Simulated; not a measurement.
input.yaml

```yaml
crystal:
  lattice:
    - [3.6660860813, 0.0, 0.0]
    - [-1.8330430407, 3.1126702734, 0.0]
    - [0.0, 0.0, 32.0]
  atoms:
    - { symbol: Nb, position: [0.0, 0.0, 0.5] }
    - { symbol: Te, position: [0.3333333333, 0.6666666667, 0.5586399659] }
    - { symbol: Te, position: [0.6666666667, 0.3333333333, 0.4413600341] }
  periodic: [true, true, false]
basis:
  ecutwfc: 420
kpoints:
  mp_grid: { grid: [15, 15, 1] }
  band_path:
    path:
      - [0, 0, 0]
      - [0.5, 0, 0]
      - [0.333333333333, 0.333333333333, 0]
      - [0, 0, 0]
    npoints: 8
hamiltonian:
  xc: pbe
  dispersion: d3bj
scf:
  occupations: { method: gaussian, width: 0.1 }
output:
  forces: true
  stress: true
  eigenvalues: true
relax:
  adjacent_minimum: "off"
  f_tol: 0.01
  max_steps: 40
```

It can be run as
```bash
dft run input.yaml --threads 1 --pin off --backend cpu --events-out ev --progress --plain --runs-dir out  # memory cap (--max-ram) not shown
```

Computed with DFT PBE+D3(BJ), scalar-relativistic, plane waves, PAW.

From the run's log, abridged (iterations and final results):

```
SCF iter   1: F=—  HF=-18514.613460 eV  |F-HF|=—  |Δ(HF+E_count)|=         —  Δρ=1.55e-3  dr2=1.39e-2  ethr=1.77e-3  ⟨swp⟩=12.8  Hψ=11660  notcnv=0
SCF iter   2: F=—  HF=-18514.615746 eV  |F-HF|=—  |Δ(HF+E_count)|=   2.29e-3  Δρ=9.58e-4  dr2=9.57e-3  ethr=3.09e-5  ⟨swp⟩=3.5  Hψ=4743  notcnv=0  defer=5
SCF iter   3: F=—  HF=-18514.614456 eV  |F-HF|=—  |Δ(HF+E_count)|=   1.29e-3  Δρ=2.48e-4  dr2=3.66e-4  ethr=2.13e-5  ⟨swp⟩=3.8  Hψ=3854  notcnv=0  defer=5
SCF iter   4: F=—  HF=-18514.614586 eV  |F-HF|=—  |Δ(HF+E_count)|=   1.30e-4  Δρ=8.21e-5  dr2=2.71e-5  ethr=8.14e-7  ⟨swp⟩=3.1  Hψ=3645  notcnv=0  defer=5
SCF iter   5: F=-18514.614585 eV  HF=-18514.614585 eV  |F-HF|=3.16e-7  |Δ(HF+E_count)|=   1.23e-6  Δρ=2.10e-5  dr2=2.04e-6  ethr=6.02e-8  ⟨swp⟩=3.2  Hψ=3799  notcnv=0  defer=5
SCF iter   6: F=-18514.614586 eV  HF=-18514.614586 eV  |F-HF|=2.30e-7  |Δ(HF+E_count)|=   8.57e-7  Δρ=5.23e-6  dr2=7.85e-8  ethr=4.53e-9  ⟨swp⟩=9.4  Hψ=11171  notcnv=0
SCF 1 converged in 6 iterations: F = -18514.614586 eV  dr2 = 7.85e-8
relax step   1: F+E_penalty+E_count = -18514.61458616 eV  Δ(F+E_penalty+E_count) = +0.000e0 eV  max|allowed force component| = 1.740e-1 eV/Å  Δτ_max = 0.0000 Å  (6 SCF iters, dr2 threshold 2.50e-6 eV, accepted)
Initial density: handed on by an earlier stage of this run
Initial wavefunctions: those handed on with the density
SCF iter   1: F=—  HF=-18514.608966 eV  |F-HF|=—  |Δ(HF+E_count)|=         —  Δρ=1.60e-3  dr2=2.24e-2  ethr=4.63e-5  ⟨swp⟩=2.3  Hψ=6897  notcnv=0  defer=9
SCF iter   2: F=—  HF=-18514.606830 eV  |F-HF|=—  |Δ(HF+E_count)|=   2.14e-3  Δρ=7.96e-4  dr2=5.72e-3  ethr=4.63e-5  ⟨swp⟩=2.9  Hψ=2329  notcnv=0  defer=9
SCF iter   3: F=—  HF=-18514.606353 eV  |F-HF|=—  |Δ(HF+E_count)|=   4.77e-4  Δρ=1.80e-4  dr2=3.54e-4  ethr=1.27e-5  ⟨swp⟩=2.9  Hψ=2636  notcnv=0  defer=9
SCF iter   4: F=—  HF=-18514.606422 eV  |F-HF|=—  |Δ(HF+E_count)|=   6.82e-5  Δρ=3.47e-5  dr2=4.03e-6  ethr=7.86e-7  ⟨swp⟩=3.2  Hψ=2685  notcnv=0  defer=9
SCF iter   5: F=-18514.606423 eV  HF=-18514.606422 eV  |F-HF|=3.35e-7  |Δ(HF+E_count)|=   7.33e-7  Δρ=1.33e-5  dr2=8.74e-7  ethr=4.20e-9  ⟨swp⟩=16.2  Hψ=12334  notcnv=0
SCF 2 converged in 5 iterations: F = -18514.606423 eV  dr2 = 8.74e-7
relax step   2: F+E_penalty+E_count = -18514.60642265 eV  Δ(F+E_penalty+E_count) = +8.164e-3 eV  max|allowed force component| = 3.544e-1 eV/Å  Δτ_max = 0.0554 Å  (5 SCF iters, dr2 threshold 1.89e-6 eV, rejected (line search))
SCF iter   1: F=—  HF=-18514.619573 eV  |F-HF|=—  |Δ(HF+E_count)|=         —  Δρ=1.07e-3  dr2=1.07e-2  ethr=2.00e-4  ⟨swp⟩=3.2  Hψ=3653  notcnv=0  defer=9
SCF iter   2: F=—  HF=-18514.618363 eV  |F-HF|=—  |Δ(HF+E_count)|=   1.21e-3  Δρ=4.48e-4  dr2=1.63e-3  ethr=2.37e-5  ⟨swp⟩=2.6  Hψ=2846  notcnv=0  defer=9
SCF iter   3: F=—  HF=-18514.618299 eV  |F-HF|=—  |Δ(HF+E_count)|=   6.36e-5  Δρ=9.81e-5  dr2=8.88e-5  ethr=3.62e-6  ⟨swp⟩=3.1  Hψ=2596  notcnv=0  defer=9
SCF iter   4: F=—  HF=-18514.618405 eV  |F-HF|=—  |Δ(HF+E_count)|=   1.06e-4  Δρ=2.40e-5  dr2=2.03e-6  ethr=1.97e-7  ⟨swp⟩=3.9  Hψ=3627  notcnv=0  defer=9
SCF iter   5: F=—  HF=-18514.618406 eV  |F-HF|=—  |Δ(HF+E_count)|=   6.40e-7  Δρ=7.38e-6  dr2=2.26e-7  ethr=4.50e-9  ⟨swp⟩=3.2  Hψ=3744  notcnv=0  defer=9
SCF iter   6: F=-18514.618406 eV  HF=-18514.618406 eV  |F-HF|=5.02e-8  |Δ(HF+E_count)|=   3.89e-7  Δρ=2.04e-6  dr2=2.04e-8  ethr=2.22e-10  ⟨swp⟩=12.7  Hψ=9926  notcnv=0
SCF 3 converged in 6 iterations: F = -18514.618406 eV  dr2 = 2.04e-8
relax step   3: F+E_penalty+E_count = -18514.61840648 eV  Δ(F+E_penalty+E_count) = -3.820e-3 eV  max|allowed force component| = 6.432e-3 eV/Å  Δτ_max = 0.0206 Å  (6 SCF iters, accepted)
SCF converged after 6 iterations
Free energy (F): -18514.618406 eV
Harris-Foulkes:  -18514.618406 eV  (|F-HF|=5.02e-8)
Internal energy: -18514.608397 eV  (E = F + TS)
E sigma→0 (E₀):  -18514.613402 eV
Entropy (-TS):   -0.010009 eV (-3.336 meV/atom)
Fermi energy:    -4.580271 eV
--- Per-component energies (eV) ---
  E_band       = -1316.088915
  E_kinetic    = 754.713511
  E_local      = -101067.949164  (includes V_loc(G=0)·N_el)
  E_nonlocal   = -500.163570
  E_hartree    = 50393.112710
  E_xc         = -423.799065
  E_vxc        = -420.828681  (∫ρ·V_xc dr)
  E_paw        = -12398.655193  (= ΣΔE_a)
  E_vpaw       = -868.101351  (= ΣTr[D̂ρ^β])
  E_aug_tail   = -0.000384  (compensation charges beyond the density's cutoff)
  E_ewald      = 44729.302527
  E_disp       = -1.169770  (pairwise vdW)
  E_smearing   = -0.010009  (= −TS)
--- Forces (eV/Å), atoms counted from 1 ---
  atom   1  Nb     0.00000000     0.00000000     0.00000000
  atom   2  Te     0.00000000     0.00643226    -0.00276431
  atom   3  Te     0.00000000    -0.00643226     0.00276431
--- 2D stress c σ (N/m, compression-positive) ---
       -1.216729       0.000000       0.000000
        0.000000      -0.225503       0.000000
        0.000000       0.000000       0.000000
  P = ½ c Tr σ = -0.7211 N/m
--- Band table (eV; the first three rows and the last of 64) ---
  k-point 0: bands = ["-59.8368", "-41.2794", "-41.2778", "-41.2772", "-41.2756", "-41.2261", "-41.2252", "-41.2238", "-41.2229", "-41.2031", "-41.2022", "-35.8905", "-35.8783", "-35.8657", "-17.0584", "-16.2743", "-9.4994", "-6.6963", "-6.5483", "-6.3915", "-4.8256", "-4.4673", "-4.3344", "-3.3890", "-3.2233", "-0.7627", "-0.6953"]
  k-point 1: bands = ["-59.8363", "-41.2787", "-41.2777", "-41.2765", "-41.2758", "-41.2265", "-41.2254", "-41.2241", "-41.2229", "-41.2028", "-41.2018", "-35.8921", "-35.8840", "-35.8650", "-16.9988", "-16.2391", "-9.4260", "-6.9973", "-6.5253", "-6.1724", "-4.8909", "-4.6416", "-4.5224", "-3.3494", "-3.2565", "-1.0677", "-0.8458"]
  k-point 2: bands = ["-59.8349", "-41.2774", "-41.2768", "-41.2762", "-41.2746", "-41.2275", "-41.2259", "-41.2246", "-41.2228", "-41.2019", "-41.2009", "-35.9027", "-35.8967", "-35.8602", "-16.8238", "-16.1362", "-9.2121", "-7.4322", "-6.4777", "-6.0239", "-5.4600", "-4.9631", "-4.6973", "-3.4693", "-3.0598", "-1.6971", "-1.0049"]
  k-point 63: bands = ["-59.8271", "-41.2768", "-41.2732", "-41.2677", "-41.2667", "-41.2303", "-41.2291", "-41.2278", "-41.2250", "-41.1964", "-41.1955", "-36.0056", "-35.9329", "-35.8268", "-15.4635", "-15.3549", "-8.9511", "-8.6065", "-7.5714", "-7.4058", "-7.1892", "-6.4977", "-4.0384", "-3.6232", "-2.6083", "-2.3245", "-0.7993"]
--- Relaxed structure (3 steps of the walk, 2 accepted, 0 SCFs on fresh bases) ---
  F+E_penalty+E_count = -18514.61840648 eV   max|allowed force component| = 6.432e-3 eV/Å
  cell:  # Å, volume = 365.1621 Å³
    - [3.6660860813, 0.0, 0.0]
    - [-1.83304304, 3.11267027, 0.0]
    - [0.0, 0.0, 32.0]
  atoms:
    - { symbol: Nb, position: [0.0, 0.0, 0.5] }
    - { symbol: Te, position: [0.33535984, 0.67071969, 0.55813029] }
    - { symbol: Te, position: [0.66464015, 0.32928030, 0.44186970] }
```

The relaxation met its thresholds.

The PBE+D3(BJ) relaxation behind this (3 atoms in its input) took 95 s of wall time on one thread (processor not recorded). The program was a development build.
